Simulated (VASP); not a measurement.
# VASP 6.6.1, PBE single-point calculation, GaAs (distorted NiAs)

INCAR

```
NSW = 0
LELF = .TRUE.
GGA = PE
NBANDS = 26
SIGMA = 0.02
EDIFF = 1E-7
LREAL = .FALSE.
ENCUT = 520
LCHARG = .TRUE.
LASPH = .TRUE.
LWAVE = .FALSE.
ISMEAR = -1
IBRION = -1
ISIF = 2
PREC = Accurate
NELM = 120
```

KPOINTS

```
KPOINTS created by Atomic Simulation Environment
0
Gamma
6 6 4
0 0 0
```

POSCAR

```
Ga As
 1.0000000000000000
     3.6581000000000001    0.1239000000000000   -0.0154000000000000
    -1.7217000000000000    3.2376999999999998   -0.0071000000000000
    -0.0261000000000000   -0.0290000000000000    6.3689999999999998
 Ga  As
   2   2
Cartesian
  0.0196324500000000  0.0173452900000000  0.0291410700000000
  3.6269815000000003  0.1426491600000000  3.1142572600000000
  0.0443918900000001  2.1943664799999998  1.5525259599999999
  1.7935394199999999  1.1227332900000000  4.7637654199999995
```

VASP ran with the recommended PBE PAW datasets (36 valence electrons in the cell).

Command

```
mpirun -np 1 vasp_std
```

From OUTCAR

```
k-points           NKPTS =     76   k-points in BZ     NKDIM =     76   number of bands    NBANDS=     26

   NELECT =      36.0000    total number of electrons

   dimension x,y,z NGX =    28 NGY =   28 NGZ =   48
   dimension x,y,z NGXF=    56 NGYF=   56 NGZF=   96

  energy-cutoff  :      520.00
  volume of cell :       76.79
      direct lattice vectors                 reciprocal lattice vectors
     3.658100000  0.123900000 -0.015400000     0.268536596  0.142802572  0.001750680
    -1.721700000  3.237700000 -0.007100000    -0.010270620  0.303402595  0.001339396
    -0.026100000 -0.029000000  6.369000000     0.000637862  0.000683517  0.157016246

 k-points in reciprocal lattice and weights: KPOINTS created by Atomic Simulation Env
   0.00000000  0.00000000  0.00000000       0.007
   0.16666667  0.00000000 -0.00000000       0.014
   0.33333333  0.00000000 -0.00000000       0.014
   0.50000000 -0.00000000 -0.00000000       0.007
  -0.00000000  0.16666667  0.00000000       0.014
   0.16666667  0.16666667  0.00000000       0.014
   0.33333333  0.16666667 -0.00000000       0.014
   0.50000000  0.16666667 -0.00000000       0.014
   ...

 E-fermi :   5.4897

 k-point     1 :       0.0000    0.0000    0.0000
  band No.  band energies     occupation
      1      -9.4070      2.00000
      2      -9.3851      2.00000
      3      -9.3769      2.00000
      4      -9.3316      2.00000
      5      -9.3158      2.00000
      6      -9.3126      2.00000
      7      -9.3083      2.00000
      8      -9.2823      2.00000
      9      -9.2733      2.00000
     10      -9.2657      2.00000
     11      -7.8513      2.00000
     12      -5.6842      2.00000
     13      -2.3736      2.00000
     14       4.9353      2.00000
     15       5.1434      2.00000
     16       5.2111      2.00000
     17       5.5383      0.16212
     18       5.7517      0.00000
     19       6.2959      0.00000
     20       8.0172      0.00000
     21      10.1555      0.00000
     22      10.4143      0.00000
     23      10.9839      0.00000
     24      11.1890      0.00000
     25      11.4006      0.00000
     26      11.6690      0.00000

 k-point     2 :       0.1667    0.0000   -0.0000
  band No.  band energies     occupation
      1      -9.4239      2.00000
      2      -9.4031      2.00000
      3      -9.3773      2.00000
      4      -9.3350      2.00000
      5      -9.3165      2.00000
      6      -9.3109      2.00000
      7      -9.3033      2.00000
      8      -9.2825      2.00000
      9      -9.2740      2.00000
     10      -9.2564      2.00000
     11      -7.5191      2.00000
     12      -5.3938      2.00000
     13      -2.0027      2.00000
     14       2.0576      2.00000
     15       3.8806      2.00000
     16       4.5907      2.00000
     17       5.1440      2.00000
     18       6.2787      0.00000
     19       7.4483      0.00000
     20       7.6773      0.00000
     21       9.1180      0.00000
     22      10.1378      0.00000
     23      10.2888      0.00000
     24      11.7436      0.00000
     25      12.0794      0.00000
     26      12.3488      0.00000

 k-point     3 :       0.3333    0.0000   -0.0000
  band No.  band energies     occupation
      1      -9.4999      2.00000
      2      -9.3957      2.00000
      3      -9.3765      2.00000
      4      -9.3498      2.00000
      5      -9.3238      2.00000
      6      -9.3024      2.00000
      7      -9.2882      2.00000
      8      -9.2862      2.00000
      9      -9.2681      2.00000
     10      -9.2354      2.00000
     11      -6.5734      2.00000
     12      -4.8141      2.00000
     13      -0.8902      2.00000
     14      -0.5371      2.00000
     15       1.5662      2.00000
     16       3.4658      2.00000
     17       3.6859      2.00000
     18       6.0825      0.00000
     19       6.7074      0.00000
     20       7.6498      0.00000
     21       8.6012      0.00000
     22       9.2424      0.00000
     23      11.0313      0.00000
     24      11.2426      0.00000
     25      13.1609      0.00000
     26      14.4134      0.00000

 k-point     4 :       0.5000   -0.0000   -0.0000
  band No.  band energies     occupation
      1      -9.5345      2.00000
      2      -9.3924      2.00000
      3      -9.3773      2.00000
      4      -9.3581      2.00000
      5      -9.3278      2.00000
      6      -9.2999      2.00000
      7      -9.2907      2.00000
      8      -9.2770      2.00000
      9      -9.2625      2.00000
     10      -9.2245      2.00000
     11      -5.5738      2.00000
     12      -4.9035      2.00000
     13      -1.4642      2.00000
     14       0.3877      2.00000
     15       0.7073      2.00000
     16       1.2807      2.00000
     17       3.3592      2.00000
     18       5.9412      0.00000
     19       6.9453      0.00000
     20       7.3025      0.00000
     21       8.4635      0.00000
     22       8.8657      0.00000
     23      10.7053      0.00000
     24      12.6040      0.00000
     25      12.8447      0.00000
     26      14.6219      0.00000

 k-point     5 :      -0.0000    0.1667    0.0000
  band No.  band energies     occupation
      1      -9.4256      2.00000
      2      -9.4021      2.00000
      3      -9.3769      2.00000
      4      -9.3357      2.00000
      5      -9.3162      2.00000
      6      -9.3106      2.00000
      7      -9.3031      2.00000
      8      -9.2820      2.00000
      9      -9.2740      2.00000
     10      -9.2572      2.00000
     11      -7.5186      2.00000
     12      -5.4031      2.00000
     13      -2.0052      2.00000
     14       2.0877      2.00000
     15       3.8797      2.00000
     16       4.6013      2.00000
     17       5.1036      2.00000
     18       6.2548      0.00000
     19       7.4164      0.00000
     20       7.7955      0.00000
     21       9.1542      0.00000
     22      10.1119      0.00000
     23      10.2425      0.00000
     24      11.7910      0.00000
     25      12.0316      0.00000
     26      12.3124      0.00000

 k-point     6 :       0.1667    0.1667    0.0000
  band No.  band energies     occupation
      1      -9.4588      2.00000
      2      -9.4034      2.00000
      3      -9.3934      2.00000
      4      -9.3395      2.00000
      5      -9.3151      2.00000
      6      -9.3100      2.00000
      7      -9.2988      2.00000
      8      -9.2783      2.00000
      9      -9.2765      2.00000
     10      -9.2444      2.00000
     11      -6.9068      2.00000
     12      -4.9858      2.00000
     13      -1.3081      2.00000
     14       0.3712      2.00000
     15       1.9271      2.00000
     16       4.1529      2.00000
     17       4.4603      2.00000
     18       4.7604      2.00000
     19       5.6610      0.00038
     20       8.9376      0.00000
     21       9.2221      0.00000
     22      10.5533      0.00000
     23      11.4467      0.00000
     24      11.7353      0.00000
     25      13.3840      0.00000
     26      13.7680      0.00000

 k-point     7 :       0.3333    0.1667   -0.0000
  band No.  band energies     occupation
      1      -9.5013      2.00000
      2      -9.4129      2.00000
      3      -9.3893      2.00000
      4      -9.3448      2.00000
      5      -9.3172      2.00000
      6      -9.3093      2.00000
      7      -9.2910      2.00000
      8      -9.2844      2.00000
      9      -9.2687      2.00000
     10      -9.2299      2.00000
     11      -5.7896      2.00000
     12      -4.6383      2.00000
     13      -1.3829      2.00000
     14       0.1191      2.00000
     15       0.9414      2.00000
     16       2.5039      2.00000
     17       2.6800      2.00000
     18       3.9937      2.00000
     19       4.9173      2.00000
     20       9.3795      0.00000
     21       9.8769      0.00000
     22      10.6766      0.00000
     23      11.6120      0.00000
     24      12.3849      0.00000
     25      13.6839      0.00000
     26      14.0883      0.00000

 k-point     8 :       0.5000    0.1667   -0.0000
  band No.  band energies     occupation
      1      -9.5139      2.00000
      2      -9.4025      2.00000
      3      -9.3882      2.00000
      4      -9.3469      2.00000
      5      -9.3222      2.00000
      6      -9.3080      2.00000
      7      -9.2893      2.00000
      8      -9.2853      2.00000
      9      -9.2667      2.00000
     10      -9.2249      2.00000
     11      -5.6581      2.00000
     12      -4.5933      2.00000
     13      -1.4733      2.00000
     14       0.3495      2.00000
     15       0.7073      2.00000
     16       2.3457      2.00000
     17       2.6741      2.00000
     18       4.1280      2.00000
     19       5.1482      2.00000
     20       9.0787      0.00000
     21       9.7272      0.00000
     22      10.5796      0.00000
     23      11.5360      0.00000
     24      11.9187      0.00000
     25      12.4336      0.00000
     26      14.1306      0.00000

 ...

  Total        1.3915132      0.8669472      2.1102685     -0.3853356     -0.2262954      0.0525865
  in kB       29.0333991     18.0885260     44.0299563     -8.0398820     -4.7215683      1.0971967
  external PRESSURE =      30.3839605 kB  Pullay stress =       0.0000000 kB

 POSITION                                       TOTAL-FORCE (eV/Angst)
 -----------------------------------------------------------------------------------
      0.01963      0.01735      0.02914        -0.227888      0.001575     -0.356402
      3.62698      0.14265      3.11426        -0.104805     -0.039138      0.257564
      0.04439      2.19437      1.55253         0.223093     -0.060206      0.159488
      1.79354      1.12273      4.76377         0.109599      0.097768     -0.060650
 -----------------------------------------------------------------------------------
    total drift:                                0.000347     -0.000118     -0.000033

  FREE ENERGIE OF THE ION-ELECTRON SYSTEM (eV)
  ---------------------------------------------------
  free  energy   TOTEN  =       -15.1068978663 eV

  energy  without entropy=      -15.1043561612  energy(sigma->0) =      -15.10562701
```

```json
{
  "gap between bands v and c on the k mesh": "-3.64 eV (bands overlap: a metal)",
  "least direct gap on the k mesh": "0.07 eV",
  "pressure": "3.0 GPa",
  "largest force": "0.42 eV/Å"
}
```

Band v is the last that the valence electrons fill when counted band by band, and c is the next.

The run took about 2.1 min on one core of a shared host (Intel Xeon Platinum 8488C) and held 0.27 GiB at most.
